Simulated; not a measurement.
The calculation used an electronic-structure code, DFT PBE, scalar-relativistic, plane waves, PAW. All cells share a 420 eV cutoff and Γ-centred k meshes spaced at most about 0.3 Å⁻¹ (about 0.25 or finer for metals, 2π included). No spin polarisation.

These are static total energies at zero pressure.

Two forms of Ca3BrCl3 were relaxed alike.

A.

```xyz
7
Lattice="8.9498 0.0000 0.0000 -4.4749 7.7507 0.0000 0.0000 0.0000 5.4636" Properties=species:S:1:pos:R:3 pbc="T T T"
Ca    0.0000    5.1672    0.0000
Ca    4.4749    2.5836    0.0000
Ca    0.0000    0.0000    2.7318
Br    0.0000    0.0000    0.0000
Cl    4.4749    0.0000    0.0000
Cl   -2.2374    3.8754    0.0000
Cl    2.2374    3.8754    0.0000
```

B.

```xyz
7
Lattice="5.7109 0.0000 0.0000 0.0000 5.7109 0.0000 0.0000 0.0000 5.7109" Properties=species:S:1:pos:R:3 pbc="T T T"
Ca    2.8555    2.8555    0.0000
Ca    0.0000    2.8555    2.8555
Ca    2.8555    0.0000    2.8555
Br    2.8555    2.8555    2.8555
Cl    2.8555    0.0000    0.0000
Cl    0.0000    2.8555    0.0000
Cl    0.0000    0.0000    2.8555
```

Problem. Which would you expect to be lower, and how large is the difference?

Solution. B is lower, by 253 meV/atom. A has space group P6/mmm (No. 191), 54.1 Å³/atom and no gap on its mesh; B has space group Pm-3m (No. 221), 26.6 Å³/atom and no gap. Counting Br or Cl atoms around Ca (for each partner element, those within 1.25 times its shortest distance or 1.15 times the sum of covalent radii, where it is the nearest in units of that sum or under 1.3; a slash parts the counts of unlike sites), A has Ca 2/3 and B has Ca 6. In A, Ca on a site of symmetry -6m2 is surrounded by 3 Cl at 2.58 Å; Br has 2 Ca at 2.73 Å; Cl is surrounded by 2 Ca at 2.58 Å; 1 more site not described. In B, Ca has 2 Br at 2.86 Å and 4 Cl at 2.86 Å; around Br lie 6 Ca at 2.86 Å; Cl has 4 Ca at 2.86 Å. Both come from invented guesses.

No dispersion correction is applied, so the spacing and binding between layers, chains or molecules are poorly described (P6/mmm), and this can change margins and order among such cells. A magnetic state wasn't ruled out in cells without spin, among them P6/mmm, Pm-3m. Cells relaxed within their symmetry can be saddle points.
